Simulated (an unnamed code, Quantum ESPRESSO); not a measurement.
# Ballistic transmission: O₂ in line between two In chains, part 2 of 4

Aim: the zero-bias transmission with pwcond for this junction: O₂ in line between two In chains.

Quantum ESPRESSO 7.5; plane-wave DFT, PBE, GBRV ultrasoft pseudopotentials; cross-check by the unnamed code with PAW datasets.

So far. Step 2 (Ground state): The run needed 32 iterations to bring the estimated error under 1e-07 Ry; the largest force on any atom, held or free, is 2.65 eV/Å.

**3. The open system**

Level of this step: transmission by pwcond, lead and junction from one cell; plane-wave DFT, PBE, GBRV ultrasoft pseudopotentials (Quantum ESPRESSO).

prefixt takes both regions from one run: the lead from 0 to bdl, the scattering region from bdl to bds (units of alat). ikind = 1 puts the same lead on both sides. The program's T_tot counts both spins in a run without spin; the tables below give T per spin.

The input, cond.in:

```
&inputcond
  outdir = './out'
  prefixt = 'scf'
  tran_file = 'cond.dat'
  bdl = 0.7866666667
  bds = 4.2294933333
  ikind = 1
  ewind = 4.0
  epsproj = 1e-05
  nz1 = 7
  energy0 = 2.0
  denergy = -0.1
/
1
  0.00000000 0.00000000 1.00000000
41
```

Command:

```sh
OMP_NUM_THREADS=1 mpirun -n 2 pwcond.x -in cond.in > cond.out
```

Log:

```text
[banner, memory and clock lines left out]
Program PWCOND v.7.5 starts

          URL

     ./out/scf.save/

     IMPORTANT: XC functional enforced from input :
     Exchange-correlation= PBE
                           (   1   4   3   4   0   0   0)
     Any further DFT definition will be discarded
     Please, verify this is what you really want

     Check: negative core charge=   -0.000001

     negative rho (up, down):  6.320E-03 0.000E+00
     Reading collected, re-writing distributed wavefunctions

===== INPUT FILE containing all the regions =====

     GEOMETRY:

     lattice parameter (alat)  =      14.1729  a.u.
     the volume                =   12041.1713 (a.u.)^3
     the cross section         =     200.8724 (a.u.)^2
     l of the unit cell        =       4.2295 (alat)
     number of atoms/cell      =           12
     number of atomic types    =            2

     crystal axes: (cart. coord. in units of alat)
               a(1) = (  1.0000  0.0000  0.0000 )
               a(2) = (  0.0000  1.0000  0.0000 )
               a(3) = (  0.0000  0.0000  4.2295 )

   Cartesian axes

     site n.     atom                  positions (alat units)
          1        In     tau(  1)=(  0.5000  0.5000  4.2295  )
          2        In     tau(  2)=(  0.5000  0.5000  0.3933  )
          3        In     tau(  3)=(  0.5000  0.5000  0.7867  )
          4        In     tau(  4)=(  0.5000  0.5000  1.1800  )
          5        In     tau(  5)=(  0.5000  0.5000  1.5733  )
          6        O      tau(  6)=(  0.5000  0.5000  1.8314  )
          7        O      tau(  7)=(  0.5000  0.5000  2.0047  )
          8        In     tau(  8)=(  0.5000  0.5000  2.2628  )
          9        In     tau(  9)=(  0.5000  0.5000  2.6562  )
         10        In     tau( 10)=(  0.5000  0.5000  3.0495  )
         11        In     tau( 11)=(  0.5000  0.5000  3.4428  )
         12        In     tau( 12)=(  0.5000  0.5000  3.8362  )

     nr1s                      =           54
     nr2s                      =           54
     nr3s                      =          225
     nr1sx                     =           54
     nr2sx                     =           54
     nr3sx                     =          225
     nr1                       =           60
     nr2                       =           60
     nr3                       =          250
     nr1x                      =           60
     nr2x                      =           60
     nr3x                      =          250

 _______________________________
  Radii of nonlocal spheres:

     type       ibeta     ang. mom.          radius (alat units)
       In         1         0                    0.1706
       In         2         0                    0.1706
       In         3         1                    0.1706
       In         4         1                    0.1706
       In         5         2                    0.1706
       In         6         2                    0.1706
       O          1         0                    0.0884
       O          2         0                    0.0884
       O          3         1                    0.0884
       O          4         1                    0.0884
       O          5         2                    0.0884
----- General information -----

--- T calc. with identical leads (ikind=1) ---

     nrx                       =           54
     nry                       =           54
     nz1                       =            7

     energy0               =         2.0E+00
     denergy               =        -1.0E-01
     nenergy               =         41
     ecut2d                =         3.4E+01
     ewind                 =         4.0E+00
     epsproj               =         1.0E-05

     number of k_|| points=    1
                       cryst. coord.
        k(    1) = (   0.0000000   0.0000000), wk =   1.0000000
----- Information about left/right lead -----

     nocros                   =           18
     noins                    =           18
     norb                     =           54
     norbf                    =          188
     nrz                      =           42

      iorb      type   ibeta   ang. mom.   m       position (alat)
        1        1       1        0        1   taunew(   1)=(  0.5000  0.5000  0.0000)
        2        1       2        0        1   taunew(   2)=(  0.5000  0.5000  0.0000)
        3        1       3        1        1   taunew(   3)=(  0.5000  0.5000  0.0000)
        4        1       3        1        2   taunew(   4)=(  0.5000  0.5000  0.0000)
        5        1       3        1        3   taunew(   5)=(  0.5000  0.5000  0.0000)
        6        1       4        1        1   taunew(   6)=(  0.5000  0.5000  0.0000)
        7        1       4        1        2   taunew(   7)=(  0.5000  0.5000  0.0000)
        8        1       4        1        3   taunew(   8)=(  0.5000  0.5000  0.0000)
        9        1       5        2        1   taunew(   9)=(  0.5000  0.5000  0.0000)
       10        1       5        2        2   taunew(  10)=(  0.5000  0.5000  0.0000)
       11        1       5        2        3   taunew(  11)=(  0.5000  0.5000  0.0000)
       12        1       5        2        4   taunew(  12)=(  0.5000  0.5000  0.0000)
       13        1       5        2        5   taunew(  13)=(  0.5000  0.5000  0.0000)
       14        1       6        2        1   taunew(  14)=(  0.5000  0.5000  0.0000)
       15        1       6        2        2   taunew(  15)=(  0.5000  0.5000  0.0000)
       16        1       6        2        3   taunew(  16)=(  0.5000  0.5000  0.0000)
       17        1       6        2        4   taunew(  17)=(  0.5000  0.5000  0.0000)
       18        1       6        2        5   taunew(  18)=(  0.5000  0.5000  0.0000)
       19        1       1        0        1   taunew(  19)=(  0.5000  0.5000  0.3933)
       20        1       2        0        1   taunew(  20)=(  0.5000  0.5000  0.3933)
       21        1       3        1        1   taunew(  21)=(  0.5000  0.5000  0.3933)
       22        1       3        1        2   taunew(  22)=(  0.5000  0.5000  0.3933)
       23        1       3        1        3   taunew(  23)=(  0.5000  0.5000  0.3933)
       24        1       4        1        1   taunew(  24)=(  0.5000  0.5000  0.3933)
       25        1       4        1        2   taunew(  25)=(  0.5000  0.5000  0.3933)
       26        1       4        1        3   taunew(  26)=(  0.5000  0.5000  0.3933)
       27        1       5        2        1   taunew(  27)=(  0.5000  0.5000  0.3933)
       28        1       5        2        2   taunew(  28)=(  0.5000  0.5000  0.3933)
       29        1       5        2        3   taunew(  29)=(  0.5000  0.5000  0.3933)
[...]
165        1       5        2        5   taunew( 165)=(  0.5000  0.5000  3.0495)
      166        1       6        2        1   taunew( 166)=(  0.5000  0.5000  3.0495)
      167        1       6        2        2   taunew( 167)=(  0.5000  0.5000  3.0495)
      168        1       6        2        3   taunew( 168)=(  0.5000  0.5000  3.0495)
      169        1       6        2        4   taunew( 169)=(  0.5000  0.5000  3.0495)
      170        1       6        2        5   taunew( 170)=(  0.5000  0.5000  3.0495)
      171        1       1        0        1   taunew( 171)=(  0.5000  0.5000  3.4428)
      172        1       2        0        1   taunew( 172)=(  0.5000  0.5000  3.4428)
      173        1       3        1        1   taunew( 173)=(  0.5000  0.5000  3.4428)
      174        1       3        1        2   taunew( 174)=(  0.5000  0.5000  3.4428)
      175        1       3        1        3   taunew( 175)=(  0.5000  0.5000  3.4428)
      176        1       4        1        1   taunew( 176)=(  0.5000  0.5000  3.4428)
      177        1       4        1        2   taunew( 177)=(  0.5000  0.5000  3.4428)
      178        1       4        1        3   taunew( 178)=(  0.5000  0.5000  3.4428)
      179        1       5        2        1   taunew( 179)=(  0.5000  0.5000  3.4428)
      180        1       5        2        2   taunew( 180)=(  0.5000  0.5000  3.4428)
      181        1       5        2        3   taunew( 181)=(  0.5000  0.5000  3.4428)
      182        1       5        2        4   taunew( 182)=(  0.5000  0.5000  3.4428)
      183        1       5        2        5   taunew( 183)=(  0.5000  0.5000  3.4428)
      184        1       6        2        1   taunew( 184)=(  0.5000  0.5000  3.4428)
      185        1       6        2        2   taunew( 185)=(  0.5000  0.5000  3.4428)
      186        1       6        2        3   taunew( 186)=(  0.5000  0.5000  3.4428)
      187        1       6        2        4   taunew( 187)=(  0.5000  0.5000  3.4428)
      188        1       6        2        5   taunew( 188)=(  0.5000  0.5000  3.4428)
 ngper, shell number =          545          70
 ngper, n2d =          545         191
---  E-Ef =    2.0000000  k =    0.0000000   0.0000000
---  ie =          1  ik =          1
 Nchannels of the left tip =            3
 Right moving states:
   k1(2pi/a)   k2(2pi/a)   E-Ef (eV)
   0.3162015  -0.0000020   2.0000000
  -0.3162596   0.0000090   2.0000000
  -0.3162596   0.0000090   2.0000000
 Left moving states:
   k1(2pi/a)   k2(2pi/a)   E-Ef (eV)
  -0.3162015  -0.0000020   2.0000000
   0.3162596   0.0000090   2.0000000
   0.3162596   0.0000090   2.0000000

 to transmit
 Band j to band i transmissions and reflections:
    j         i     |T_ij|^2    |R_ij|^2

    1 -->     1     0.02825     0.97175
    1 -->     2     0.00000     0.00000
    1 -->     3     0.00000     0.00000
   Total T_j, R_j =    0.02825  0.97175

    2 -->     1     0.00000     0.00000
    2 -->     2     0.33128     0.64623
    2 -->     3     0.00000     0.02249
   Total T_j, R_j =    0.33128  0.66872

    3 -->     1     0.00000     0.00000
    3 -->     2     0.00000     0.02249
    3 -->     3     0.33128     0.64623
   Total T_j, R_j =    0.33128  0.66872

E-Ef(ev), T(x2 spins) =    2.0000000   1.3816195
---  E-Ef =    1.9000000  k =    0.0000000   0.0000000
---  ie =          2  ik =          1
 Nchannels of the left tip =            3
 Right moving states:
   k1(2pi/a)   k2(2pi/a)   E-Ef (eV)
   0.3083598  -0.0000021   1.9000000
  -0.3341377   0.0000089   1.9000000
  -0.3341377   0.0000089   1.9000000
 Left moving states:
   k1(2pi/a)   k2(2pi/a)   E-Ef (eV)
  -0.3083598  -0.0000021   1.9000000
   0.3341377   0.0000089   1.9000000
   0.3341377   0.0000089   1.9000000

 to transmit
 Band j to band i transmissions and reflections:
    j         i     |T_ij|^2    |R_ij|^2

    1 -->     1     0.07276     0.92724
    1 -->     2     0.00000     0.00000
    1 -->     3     0.00000     0.00000
   Total T_j, R_j =    0.07276  0.92724

    2 -->     1     0.00000     0.00000
    2 -->     2     0.31341     0.66709
    2 -->     3     0.00000     0.01950
   Total T_j, R_j =    0.31341  0.68659

    3 -->     1     0.00000     0.00000
    3 -->     2     0.00000     0.01950
    3 -->     3     0.31341     0.66709
   Total T_j, R_j =    0.31341  0.68659

E-Ef(ev), T(x2 spins) =    1.9000000   1.3991786
---  E-Ef =    1.8000000  k =    0.0000000   0.0000000
---  ie =          3  ik =          1
 Nchannels of the left tip =            3
 Right moving states:
   k1(2pi/a)   k2(2pi/a)   E-Ef (eV)
   0.3004781  -0.0000023   1.8000000
  -0.3522521   0.0000089   1.8000000
  -0.3522521   0.0000089   1.8000000
 Left moving states:
   k1(2pi/a)   k2(2pi/a)   E-Ef (eV)
  -0.3004781  -0.0000023   1.8000000
   0.3522521   0.0000089   1.8000000
   0.3522521   0.0000089   1.8000000

 to transmit
 Band j to band i transmissions and reflections:
    j         i     |T_ij|^2    |R_ij|^2

    1 -->     1     0.10312     0.89688
    1 -->     2     0.00000     0.00000
    1 -->     3     0.00000     0.00000
   Total T_j, R_j =    0.10312  0.89688

    2 -->     1     0.00000     0.00000
    2 -->     2     0.29377     0.65416
    2 -->     3     0.00000     0.05208
   Total T_j, R_j =    0.29377  0.70623

    3 -->     1     0.00000     0.00000
    3 -->     2     0.00000     0.05208
    3 -->     3     0.29377     0.65416
   Total T_j, R_j =    0.29377  0.70623

E-Ef(ev), T(x2 spins) =    1.8000000   1.3812937
[... further energies and points left out ...]
---  E-Ef =   -1.8000000  k =    0.0000000   0.0000000
---  ie =         39  ik =          1
 Nchannels of the left tip =            0
 Right moving states:
   k1(2pi/a)   k2(2pi/a)   E-Ef (eV)
 Left moving states:
   k1(2pi/a)   k2(2pi/a)   E-Ef (eV)

 to transmit
          E-Ef(ev), T =   -1.8000000   0.0000000
---  E-Ef =   -1.9000000  k =    0.0000000   0.0000000
---  ie =         40  ik =          1
 Nchannels of the left tip =            0
 Right moving states:
   k1(2pi/a)   k2(2pi/a)   E-Ef (eV)
 Left moving states:
   k1(2pi/a)   k2(2pi/a)   E-Ef (eV)

 to transmit
          E-Ef(ev), T =   -1.9000000   0.0000000
---  E-Ef =   -2.0000000  k =    0.0000000   0.0000000
---  ie =         41  ik =          1
 Nchannels of the left tip =            0
 Right moving states:
   k1(2pi/a)   k2(2pi/a)   E-Ef (eV)
 Left moving states:
   k1(2pi/a)   k2(2pi/a)   E-Ef (eV)

 to transmit
          E-Ef(ev), T =   -2.0000000   0.0000000
   T_tot     2.00000      0.13816E+01
   T_tot     1.90000      0.13992E+01
   T_tot     1.80000      0.13813E+01
   T_tot     1.70000      0.13404E+01
   T_tot     1.60000      0.12853E+01
   T_tot     1.50000      0.12217E+01
   T_tot     1.40000      0.11559E+01
   T_tot     1.30000      0.10956E+01
   T_tot     1.20000      0.10540E+01
   T_tot     1.10000      0.11078E+01
   T_tot     1.00000      0.80761E+00
   T_tot     0.90000      0.86097E+00
   T_tot     0.80000      0.86158E+00
   T_tot     0.70000      0.85167E+00
   T_tot     0.60000      0.83160E+00
   T_tot     0.50000      0.80691E+00
   T_tot     0.40000      0.79407E+00
   T_tot     0.30000      0.81902E+00
   T_tot     0.20000      0.92331E+00
   T_tot     0.10000      0.11609E+01
   T_tot    -0.00000      0.13679E+01
   T_tot    -0.10000      0.13666E+01
   T_tot    -0.20000      0.27658E+00
   T_tot    -0.30000      0.26438E+00
   T_tot    -0.40000      0.25058E+00
   T_tot    -0.50000      0.23501E+00
   T_tot    -0.60000      0.21744E+00
   T_tot    -0.70000      0.19757E+00
   T_tot    -0.80000      0.17496E+00
   T_tot    -0.90000      0.14895E+00
   T_tot    -1.00000      0.11856E+00
   T_tot    -1.10000      0.82299E-01
   T_tot    -1.20000      0.37780E-01
   T_tot    -1.30000      0.00000E+00
   T_tot    -1.40000      0.00000E+00
   T_tot    -1.50000      0.00000E+00
   T_tot    -1.60000      0.00000E+00
   T_tot    -1.70000      0.00000E+00
   T_tot    -1.80000      0.00000E+00
   T_tot    -1.90000      0.00000E+00
   T_tot    -2.00000      0.00000E+00

Note: The following floating-point exceptions are signalling: IEEE_UNDERFLOW_FLAG
Note: The following floating-point exceptions are signalling: IEEE_UNDERFLOW_FLAG
```

Numbers from this step:

| Property | Result |
| --- | --- |
| lead channels at the Fermi level, one spin | 3 |
| transmission at the Fermi level, one spin | 0.6840 |
| conductance | 0.6840 G₀ |

Per spin. Open channels against energy, zero at the Fermi level:

```
energy (eV)  open channels
      -2.00              0
      -1.90              0
      -1.70              0
      -1.60              0
      -1.40              0
      -1.30              0
      -1.20              1
      -1.00              1
      -0.90              1
      -0.80              1
      -0.60              1
      -0.50              1
      -0.30              1
      -0.20              1
      -0.10              3
       0.00              3
       0.10              3
       0.20              3
       0.30              3
       0.50              3
       0.60              3
       0.80              3
       0.90              3
       1.00              3
       1.20              3
       1.30              3
       1.40              3
       1.60              3
       1.70              3
       1.90              3
       2.00              3
```

Per spin. Table of transmission by energy, zero at the Fermi level:

```
energy (eV)  transmission
      -2.00             0
      -1.80             0
      -1.60             0
      -1.40             0
      -1.20        0.0189
      -1.00        0.0593
      -0.90        0.0745
      -0.70        0.0988
      -0.50         0.118
      -0.30         0.132
      -0.10         0.683
       0.00         0.684
       0.10         0.580
       0.30         0.410
       0.50         0.403
       0.70         0.426
       0.90         0.430
       1.00         0.404
       1.20         0.527
       1.40         0.578
       1.60         0.643
       1.80         0.691
       2.00         0.691
```

At no point does T exceed the number of channels.

[end of part 2 of 4]

[Logs are printed without paths, hosts, clocks, repeated set-up lines and the standing remarks that a program may print on its own settings, such as how far it seeks lower states.]

[Hosts, paths, dates, database ids (printed as entryN), source tags and the programs' standing remarks are cut or masked in the printed files.]

[Maps of the electrostatic potential energy from the unnamed code leave out the sawtooth potential of an applied field or a dipole correction, so their vacuum need not be flat; planar profiles and work functions include it.]
